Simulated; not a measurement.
**Levels of theory for LuAlP2 (ordering on rocksalt)**

All numbers come from an electronic-structure code. Non-magnetic throughout. Whether this structure exists isn't addressed.

Structure: LuAlP2 as one 4-atom ordering (R-3m) on the rocksalt lattice, at its r2SCAN minimum. Space group R-3m (No. 166), trigonal; conventional cell a = 3.753 Å, c = 18.260 Å, 18.56 Å³ an atom. Around Al lie 6 P at 2.56 Å; around Lu lie 6 P at 2.74 Å; around P lie 3 Al at 2.56 Å and 3 Lu at 2.74 Å.

```yaml
crystal:
  lattice:
    - [1.87627, 1.08327, 6.08683]
    - [-1.87627, 1.08327, 6.08683]
    - [0.00000, -2.16653, 6.08683]
  atoms:
    - { symbol: Al, position: [0.00000, 0.00000, 0.00000] }
    - { symbol: Lu, position: [0.50000, 0.50000, 0.50000] }
    - { symbol: P, position: [0.25887, 0.25887, 0.25887] }
    - { symbol: P, position: [0.74113, 0.74113, 0.74113] }
```

Relaxed lattice by functional, symmetry kept:
```csv
functional,k mesh,a (Å),c (Å),volume (Å³/atom)
PBE,8×8×8,3.764,18.323,18.74
r2SCAN,8×8×8,3.753,18.260,18.56
```

On this one geometry the levels give:
```
  level  k mesh             gap (eV)  kind  edges  least direct gap (eV)       rough cost
    PBE   8×8×8  none (overlap 0.65)     –      –                      –  11 core-seconds
PBE+SOC   8×8×8  none (overlap 0.65)     –      –                      –  80 core-seconds
 r2SCAN   8×8×8  none (overlap 0.37)     –      –                      –  21 core-seconds
```
All runs use a smearing of 0.02 eV.
Wave cutoffs: 420 eV, 500 eV (r2SCAN).
Costs come from shared machines and give only the order; PBE's includes the band path. The runs had 2 threads of Arm Neoverse V1, with other jobs on the host.

With r2SCAN the bands overlap by 0.37 eV (counted from 1, band 19 peaks at Γ and band 20 bottoms out at F): no gap. With PBE+SOC the bands overlap by 0.65 eV (counted from 1, band 38 peaks at Γ and band 39 bottoms out at F): no gap.

No level opens a gap, but no hybrid is among them, and semilocal functionals can close a real gap.

Only the levels marked +SOC include spin-orbit coupling.

Overlapping bands make a metal at that level, for which these meshes are coarse; small forces, stresses and energy differences are uncertain.
